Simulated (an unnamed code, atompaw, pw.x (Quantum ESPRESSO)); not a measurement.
## From atom to crystal: PAW (atompaw) potential for tungsten (W)

* Element: W (Z = 74)
* Generator: atompaw 4.2.0.5
* Type: PAW
* Functional: PBE
* Relativity: scalar-relativistic
* Frozen core: [Kr] 4d10 4f14
* Valence charge: 14
* Reference configuration: 5s2 5p6 5d4 6s2 6p0
* Partial waves: 5s (bound): rc 1.54 bohr; 6s (bound): rc 2.02 bohr; 5p (bound): rc 1.68 bohr; 6p (bound, empty): rc 2.20 bohr; 5d (bound): rc 2.20 bohr; 5d channel at 0.05 Ry: rc 2.20 bohr
* Local potential: bessel scheme, radius 1.88 bohr
* Core correction: smooth core density matched at 1.64 bohr
* Augmentation charge: sinc compensation charge, radius 1.74 bohr; PAW radius 2.20 bohr; waves and projectors: custom polynom gramschmidtortho

Crystal test: fcc W in pw.x 7.5, no spin, 14³ k-points, Fermi–Dirac smearing 0.01 Ry, cutoffs 60/600 Ry. The reference is all-electron LAPW (unnamed code) with the same functional, mesh and smearing; V0 and B0 come from Birch–Murnaghan fits to the pressures at five volumes. Errors are pseudo minus all-electron; Δ is the rms difference of the E(V) curves that follow from these fits, minima aligned, over ±6 % about the mean V0. Mesh and smearing are coarse, so the numbers serve the comparison and aren't converged zero-temperature values; the lattice is a test structure that the element need not adopt.

All-electron: a0 = 4.039 Å (V0 = 16.47 Å³/atom), B0 = 280.9 GPa.

Problem. How far does the potential miss the all-electron equation of state?

Solution. mean pressure error (GPa): -0.53; a0 (Å): 4.037; a0 error (%): -0.06; B0 error (%): +0.6; Δ (meV/atom): 1.9.

```
V (Å³/atom)  P all-electron (GPa)  P pseudo (GPa)
     15.654                 15.90           15.35
     16.066                  7.42            6.89
     16.478                 -0.06           -0.57
     16.890                 -6.66           -7.19
     17.302                -12.47          -12.98
```

Problem. At the middle volume, how do free energy and pressure move when the wave cutoff is lowered (ecutrho held at 600 Ry)?

Solution.

```csv
cutoff (Ry),shift of F (meV/atom),shift of P (GPa)
27,+144.5,-1.59
36,+64.8,-2.13
48,+4.4,-0.37
```

Input at the middle volume:

```
&control
  calculation='scf', prefix='x', pseudo_dir='./', outdir='./tmp', tstress=.true., disk_io='low'
/
&system
  ibrav=0, nat=1, ntyp=1, ecutwfc=60, ecutrho=600, nbnd=15,
  occupations='smearing', smearing='fd', degauss=0.01
/
&electrons
  conv_thr=1e-09, mixing_beta=0.4, electron_maxstep=70
/
ATOMIC_SPECIES
W 1.0 W.UPF
CELL_PARAMETERS angstrom
  0.00000000 2.01972156 2.01972156
  2.01972156 0.00000000 2.01972156
  2.01972156 2.01972156 0.00000000
ATOMIC_POSITIONS crystal
W 0.0000 0.0000 0.0000
K_POINTS automatic
14 14 14 0 0 0
```

```bash
pw.x < W.scf.in > W.scf.out
```

Lines of the output:

```
Message from routine setup:
     using ibrav=0 with symmetry is DISCOURAGED, use correct ibrav instead
     lattice parameter (alat)  =       5.3977  a.u.
     unit-cell volume          =     111.1991 (a.u.)^3
     number of electrons       =        14.00
     number of Kohn-Sham states=           15
     kinetic-energy cutoff     =      60.0000  Ry
     charge density cutoff     =     600.0000  Ry
     scf convergence threshold =      1.0E-09
     Exchange-correlation= SLA PW PBX PBC
     number of k points=   104  Fermi-Dirac smearing, width (Ry)=  0.0100
     iteration #  1     ecut=    60.00 Ry     beta= 0.40
     total energy              =    -760.22346244 Ry
     estimated scf accuracy    <       0.04849695 Ry
     iteration #  2     ecut=    60.00 Ry     beta= 0.40
     total energy              =    -760.22682739 Ry
     estimated scf accuracy    <       0.00526552 Ry
     iteration #  3     ecut=    60.00 Ry     beta= 0.40
     total energy              =    -760.22798141 Ry
     estimated scf accuracy    <       0.00058863 Ry
     iteration #  4     ecut=    60.00 Ry     beta= 0.40
     total energy              =    -760.22800380 Ry
     estimated scf accuracy    <       0.00000761 Ry
     iteration #  5     ecut=    60.00 Ry     beta= 0.40
     total energy              =    -760.22800619 Ry
     estimated scf accuracy    <       0.00000172 Ry
     iteration #  6     ecut=    60.00 Ry     beta= 0.40
     total energy              =    -760.22800650 Ry
     estimated scf accuracy    <       0.00000005 Ry
     iteration #  7     ecut=    60.00 Ry     beta= 0.40
     the Fermi energy is    20.7049 ev
!    total energy              =    -760.22800651 Ry
     estimated scf accuracy    <          5.4E-10 Ry
     smearing contrib. (-TS)   =      -0.00526383 Ry
     convergence has been achieved in   7 iterations
          total   stress  (Ry/bohr**3)                   (kbar)     P=       -5.66
```

The 8 pw.x runs together took about 5.2 min on one core of a shared server CPU.
